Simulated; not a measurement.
Below is a relaxed structure of AlRu5. The cell was found from a proposed guess, not taken from experiment.

Theory: DFT PBE, scalar-relativistic, plane waves, PAW. Cutoff 420 eV, Γ-centred mesh, Gaussian smearing, no spin polarisation.

```
Al Ru
1.0
     2.74603    0.00000    0.00000
     0.00000    2.74603    0.00000
     0.00000    0.00000   10.99468
Al Ru
1 5
Direct
  0.00000 0.00000 0.00000
  0.50000 0.50000 0.16303
  0.00000 0.00000 0.32678
  0.50000 0.50000 0.83697
  0.00000 0.00000 0.67322
  0.50000 0.50000 0.50000
```

Formation energies are uncorrected and refer to the elements' standard structures at the same level.

Question: Find its symmetry and describe it.

Answer: P4/mmm (No. 123), with Al and Ru ordered on fcc sites. Conventional cell: a = 2.746 Å, c = 10.995 Å. Around Al lie 8 Ru at 2.64 Å and 4 Al at 2.75 Å; around Ru on a site of symmetry 4mm lie 4 Al at 2.64 Å and 8 Ru at 2.65–2.75 Å; Ru on a second site of symmetry 4mm has 12 Ru at 2.65–2.75 Å; around Ru on a site of symmetry 4/mmm lie 12 Ru at 2.72–2.75 Å.

Question: How far does it lie from the elements in energy?

Answer: −0.07 eV/atom.

Question: Is it a metal?

Answer: Yes, bands cross the Fermi level on the 12×12×4 mesh.

The last run used a 12×12×4 mesh (in the run's order of axes) for its 6-atom cell and Gaussian smearing of 0.10 eV. A later test with randomly moved atoms came back to the same energy, though modes that don't fit the test's cell weren't probed. Another cell of the same search, in P-6m2, lies 39 meV/atom lower, so this cell isn't the stable form at this level.

Wall-clock times with 6 atoms in the input, where recorded: PBE single point, 9.2 s; PBE cell relaxation (3 runs), 13 to 53 s each. They ran on one thread of Intel Xeon 6975P-C (Granite Rapids). Launch command: `dft run input.yaml --threads 1 --pin off --max-ram 2560MiB --backend cpu --events-out ev --progress --plain --runs-dir out`. This isn't a like-for-like benchmark. The hosts were shared, and the program was a development build.
